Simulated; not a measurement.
Theory: DFT PBE, scalar-relativistic, plane waves, PAW. Settings: cutoff 420 eV, Γ-centred meshes spaced at most about 0.3 Å⁻¹, and about 0.25 Å⁻¹ or finer for metals (2π included), Gaussian smearing. No spin polarisation.

Temperature and zero-point effects are left out.

Question: Order these relaxed structures of Sn2HBr3 by energy, lowest first, with the energy over the lowest of them.
1.

```
CELL_PARAMETERS angstrom
4.14720 0.00000 0.00000
-2.07360 3.59158 0.00000
0.00000 0.00000 12.90115
ATOMIC_POSITIONS crystal
Sn 0.33333 0.66667 0.72860
Sn 0.33333 0.66667 0.30346
H 0.00000 0.00000 0.34693
Br 0.66667 0.33333 0.58711
Br 0.66667 0.33333 0.16724
Br 0.00000 0.00000 0.86665
```

2.

```
CELL_PARAMETERS angstrom
4.32028 0.00000 0.00000
1.94371 5.73202 0.00000
0.06862 1.50239 8.34594
ATOMIC_POSITIONS crystal
Sn 0.48869 0.05886 0.45987
Sn 0.95414 0.89781 0.11552
H 0.58313 0.91398 0.26937
Br 0.46978 0.07500 0.88609
Br 0.86474 0.32873 0.22416
Br 0.13953 0.72563 0.54499
```

3.

```
CELL_PARAMETERS angstrom
6.22831 0.00000 0.00000
0.00000 4.16816 0.00000
-2.51456 0.00000 8.29896
ATOMIC_POSITIONS crystal
Sn 0.96382 0.50000 0.45423
Sn 0.07249 0.00000 0.12078
H 0.07991 0.50000 0.27245
Br 0.92098 0.50000 0.88724
Br 0.67521 0.00000 0.20287
Br 0.28760 0.00000 0.56243
```

4.

```
CELL_PARAMETERS angstrom
4.69296 0.00000 0.00000
0.00000 1.88202 10.02887
0.00000 -1.88202 10.02887
ATOMIC_POSITIONS crystal
Sn 0.00000 0.14315 0.14315
Sn 0.50000 0.88158 0.88158
H 0.00000 0.69126 0.69126
Br 0.50000 0.27315 0.27315
Br 0.00000 0.42242 0.42242
Br 0.50000 0.58824 0.58824
```

Answer: 2 (0 meV/atom), 3 (12 meV/atom), 1 (102 meV/atom), 4 (144 meV/atom). Forms: cell 2 P1; cell 3 Pm; cell 1 P3m1; cell 4 Amm2. Origin: cell 1, cell 3 and cell 4, invented; cell 2, invented, then shaken at random and relaxed again.

For metals, differences of a few meV/atom aren't resolved. No dispersion correction is applied, so the spacing and binding between layers, chains or molecules are poorly described (P1, Pm, P3m1, Amm2), and this can change margins and order among such cells. With hydrogen, zero-point motion can shift such differences by 10 meV/atom or more. Cells relaxed within their symmetry can be saddle points. Some structure types and database cells were kept out of the candidates from the start, so a known form may be missing.
